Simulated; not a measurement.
**Polymorphs of Rb₃Sr₂P₃**

These are results of an electronic-structure code, DFT PBE, scalar-relativistic, plane waves, PAW, not measurements. All cells share a 420 eV cutoff and Γ-centred k meshes spaced at most about 0.3 Å⁻¹ (about 0.25 or finer for metals, 2π included). No spin polarisation.

Formation energies are uncorrected and refer to the elements' standard structures at the same level. The references include black phosphorus.

Temperature and zero-point effects are left out. Only the structures computed here compete, so a lower one can exist. For metals, differences of a few meV/atom aren't resolved. Kohn–Sham gaps at this level usually fall short of measured ones. The reference form of P is held partly by dispersion forces, which this level lacks.

Invented guesses were relaxed alike, and ends that match in structure were merged. ΔE counts from the first row. Coordination counts P atoms around Rb and Sr (those within 1.25 times the shortest such distance or 1.15 times the sum of covalent radii; a plus sign parts nearer from farther groups; the shortest distance is added where it is long for a bond; a slash parts the counts of unlike sites).

| # | reached from | type and space group | atoms | Å³/atom | coordination | ΔE (meV/atom) | gap on mesh (eV) |
| --- | --- | --- | --- | --- | --- | --- | --- |
| 1 | a relaxed cell, shaken at random and relaxed again | Cm (No. 8) | 8 | 33.4 | Rb 5/6, Sr 3+1/5+1 | 0 | 0.52 |
| 2 | Y2Mg3Zn3 type (R3m) | R3m (No. 160) | 8 | 35.8 | Rb 3/3+1/3+4, Sr 4/6 | 181 | 0.00 |
| 3 | Nb2Al3Ga3 type (P-4m2) | P-4m2 (No. 115) | 8 | 33.7 | Rb 4+2 from 3.9 Å/6, Sr 4 | 224 | 0.00 |
| 4 | V3Si2Mo3 type (R32) | R32 (No. 155) | 8 | 31.2 | Rb 4, Sr 6 | 237 | 0.00 |
| 5 | random cell | P4mm (No. 99) | 8 | 40.0 | Rb 2+1/8 from 4.1 Å, Sr 4/5 | 241 | 0.00 |
| 6 | Ti3In3Rh2 type (P-62m) | P-62m (No. 189) | 8 | 37.5 | Rb 4+2, Sr 3 | 261 | 0.00 |
| 7 | Zr2Zn3Ga3 type (Pmmm) | Pmmm (No. 47) | 8 | 32.6 | Rb 4/4+4, Sr 2+4 | 308 | 0.00 |

The lowest: Space group Cm (No. 8), monoclinic, a = 10.553 Å, b = 5.214 Å, c = 9.921 Å, β = 101.8°. Rb on its first site has 2 P at 3.30 Å, 1 Sr at 3.50 Å, 3 P at 3.56–3.61 Å and 3 Rb at 3.58–3.64 Å; Rb on its second site is surrounded by 6 P at 3.40–3.66 Å, 2 Sr at 3.42 Å, 4 Sr at 3.63–3.79 Å, 1 Rb at 4.17 Å and 1 P at 4.32 Å; around Rb on its third site lie 3 Rb at 3.58–3.64 Å, 4 P at 3.75–3.86 Å, 3 Sr at 4.01–4.15 Å, 1 P at 4.12 Å, 1 Rb at 4.17 Å and 1 Sr at 4.49 Å; around Sr on its first site lie 3 P at 2.94–3.11 Å, 1 P at 3.62 Å, 3 Rb at 3.64–3.79 Å and 3 Rb at 4.01–4.15 Å; around P on its first site lie 1 P at 2.30 Å, 3 Sr at 2.94–3.05 Å, 3 Rb at 3.30–3.40 Å, 1 Rb at 3.62 Å and 1 Sr at 3.70 Å; 3 more sites not described. Its energy over the elements is −0.522 eV/atom. It lies below the elements, which doesn't yet make it stable against other compounds or structures. An observed structure of this formula, if there is one, may be missing.

```cif
data_structure
_symmetry_space_group_name_H-M 'Cm'
_symmetry_Int_Tables_number 8
_cell_length_a 10.5532
_cell_length_b 5.2138
_cell_length_c 9.9209
_cell_angle_alpha 90.000
_cell_angle_beta 101.779
_cell_angle_gamma 90.000
_cell_volume 534.38
loop_
_atom_site_label
_atom_site_type_symbol
_atom_site_symmetry_multiplicity
_atom_site_Wyckoff_symbol
_atom_site_fract_x
_atom_site_fract_y
_atom_site_fract_z
_atom_site_occupancy
Rb1 Rb 2 a 0.29522 0.00000 0.71062 1
Rb2 Rb 2 a 0.23606 0.50000 0.29600 1
Rb3 Rb 2 a 0.13293 0.50000 0.86682 1
Sr1 Sr 2 a 0.00164 0.00000 0.11327 1
Sr2 Sr 2 a 0.43579 0.00000 0.42065 1
P1 P 2 a 0.08388 0.00000 0.41502 1
P2 P 2 a 0.47836 0.50000 0.59640 1
P3 P 2 a 0.33688 0.00000 0.08122 1
```

The second: Space group R3m (No. 160), trigonal, a = 5.165 Å, c = 37.177 Å. Around Rb on its first site lie 3 P at 3.29 Å, 1 P at 3.83 Å, 3 Sr at 3.99 Å and 3 Rb at 4.01 Å; Rb on its second site has 3 P at 3.25 Å, 3 Sr at 3.56 Å, 1 P at 3.76 Å, 3 Sr at 3.89 Å and 3 P at 4.05 Å; around Sr on its first site lie 4 P at 3.09–3.24 Å, 3 Rb at 3.56 Å and 3 Rb at 3.98 Å; around P on its first site lie 4 Sr at 3.21–3.24 Å, 3 Rb at 3.25 Å, 1 Rb at 3.83 Å and 3 P at 3.86 Å; 4 more sites not described. Counting P atoms around Rb and Sr, the first has Rb 5/6, Sr 3+1/5+1 and the second has Rb 3/3+1/3+4, Sr 4/6. The first holds P–P pairs (shortest 2.30 Å); in the second the shortest P–P distance is 3.86 Å. Cells relaxed within their symmetry can be saddle points.

```yaml
crystal:
  lattice:
    - [2.58268, 1.49111, 12.39243]
    - [-2.58268, 1.49111, 12.39243]
    - [0.00000, -2.98222, 12.39243]
  atoms:
    - { symbol: Rb, position: [0.23078, 0.23078, 0.23078] }
    - { symbol: Rb, position: [0.75923, 0.75923, 0.75923] }
    - { symbol: Rb, position: [0.63628, 0.63628, 0.63628] }
    - { symbol: Sr, position: [0.04038, 0.04038, 0.04038] }
    - { symbol: Sr, position: [0.49300, 0.49300, 0.49300] }
    - { symbol: P, position: [0.12764, 0.12764, 0.12764] }
    - { symbol: P, position: [0.86036, 0.86036, 0.86036] }
    - { symbol: P, position: [0.35234, 0.35234, 0.35234] }
```

Some structure types and database cells were kept out of the candidates from the start, so a known form may be missing.
